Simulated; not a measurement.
# KLuS2: single run

Launch command:

```bash
dft run input.yaml --threads 1 --pin off --max-ram 2560MiB --backend cpu --events-out ev --progress --plain --runs-dir out
```

input.yaml:

```yaml
crystal:
  lattice:
    - [4.048679, 0.008622, 0.000751]
    - [-2.016872, 3.348785, 0.049806]
    - [-2.020464, 1.22036, 7.359854]
  atoms:
    - { symbol: Lu, position: [0.519655, 0.527833, 0.49215] }
    - { symbol: K, position: [0.990122, 0.003174, 0.004288] }
    - { symbol: S, position: [0.235447, 0.771111, 0.696862] }
    - { symbol: S, position: [0.784003, 0.236462, 0.302244] }
kpoints:
  mp_grid: { grid: [5, 6, 3], shift: [0.0, 0.0, 0.5] }
magnetization:
  spin_polarized: true
scf:
  occupations: { method: gaussian, width: 0.0152 }
  max_iter: "yes please"
hamiltonian:
  pseudopotentials: { kind: paw }
  xc: pbe
basis:
  ecutwfc: 420
output:
  forces: true
  stress: true
  eigenvalues: true
```

Origin of the cell: a strained cell with displaced atoms, so it need not be a known compound.

Output:

```
Error: YAML parse error: error: line 17 column 13: invalid u64
  --> <input>:17:13
   |
15 | scf:
16 |   occupations: { method: gaussian, width: 0.0152 }
17 |   max_iter: "yes please"
   |             ^ invalid u64
18 | hamiltonian:
19 |   pseudopotentials: { kind: paw }
   |
```

Task: Why did it fail?

Result: It holds a value of the wrong type: `scf.max_iter` typed as "yes please". The input was rejected before any iteration.

Time and hardware: the run behind this (4 atoms in its input) lasted 0.02 s of wall time on one thread of Intel Xeon 6975P-C (Granite Rapids). The host was shared with other jobs. The program was a development build.
